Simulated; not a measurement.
All-electron LAPW under PBE, scalar-relativistic, energies extrapolated to zero smearing. Slabs are 1×1 cells cut from bulk crystals relaxed on PAW files, with atoms then relaxed, 16 to 20 Å of vacuum, a dipole correction, k spacings of 0.16 to 0.26 Å⁻¹ and smearing of 0.02 to 0.1 eV, without spin–orbit coupling or spin polarisation. The bulk type named needn't be the stable one, and no reconstruction is allowed.

Q: Order these slabs by work function, lowest first.
A. rocksalt ZrN (100), 1 layer
B. rocksalt ZrN (100), 4 layers
C. rocksalt ZrN (100), 3 layers
D. rocksalt ZrN (100), 2 layers

A: B (2.13 eV), C (2.22 eV), D (2.59 eV), A (3.76 eV).

Time and hardware: 11 timed runs behind this took 14 s to 2 min of wall time each (median 50 s), on 1 to 3 threads of Intel Xeon 6975P-C (Granite Rapids) or Intel Xeon Platinum 8375C (Ice Lake). Shared hosts; development build.
